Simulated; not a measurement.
## Relaxing zinc (bcc)

Method: DFT, BLYP, plane waves (420 eV) with PAW, scalar-relativistic. The PAW files were generated under PBE, with cores re-solved for the functional.

k-point mesh 14×14×14, Fermi-Dirac smearing 0.1 eV, no spin polarisation. Cell and atoms relax.

Starting structure:

```yaml
crystal:
  lattice:
    - [-1.5608515766, 1.5608515766, 1.5608515766]
    - [1.5608515766, -1.5608515766, 1.5608515766]
    - [1.5608515766, 1.5608515766, -1.5608515766]
  atoms:
    - { symbol: Zn, position: [0.0, 0.0, 0.0] }
hamiltonian:
  xc: blyp
  pseudopotentials:
    kind: paw
    paw:
      Zn: "pseudopotentials/Zn.paw"
basis:
  ecutwfc: 420
  fft_grid_basis: typed
kpoints:
  mp_grid: { grid: [14, 14, 14], shift: [0, 0, 0] }
magnetization:
  spin_polarized: false
scf:
  occupations: { method: fermi_dirac, width: 0.1 }
relax:
  max_steps: 60
  f_tol: 0.01
  cell: {}
```

Task: What cell does the relaxation end in?

Result: Im-3m with a = 3.264 Å; 17.39 Å³ per atom against 15.21 at the start (14.3 %).

Task: How much energy does the relaxation gain?

Result: 40.0 meV per atom.

Path of the relaxation (the plane waves are chosen anew near the end, which can shift the energy a little):

| step | E − E(final) (meV/atom) | V (Å³/atom) | P (GPa) | max force (eV/Å) |
| --- | --- | --- | --- | --- |
| 0 | 39.97 | 15.211 | 6.95 | 0.000 |
| 1 | 9.07 | 16.283 | 2.71 | 0.000 |
| 2 | 1.55 | 17.052 | 0.65 | 0.000 |
| 3 | 1.04 | 17.311 | 0.10 | 0.000 |
| 4 | 1.05 | 17.357 | 0.00 | 0.000 |
| 5 | 0.01 | 17.357 | 0.06 | 0.000 |
| 6 | 0.01 | 17.387 | 0.00 | 0.000 |
| 7 | 0.00 | 17.387 | 0.00 | 0.000 |

Time and hardware: the BLYP relaxation behind this took 6.9 s of wall time on 2 threads of Intel Xeon Platinum 8375C (Ice Lake). The host was shared, so the time is rough. The program was a development build.
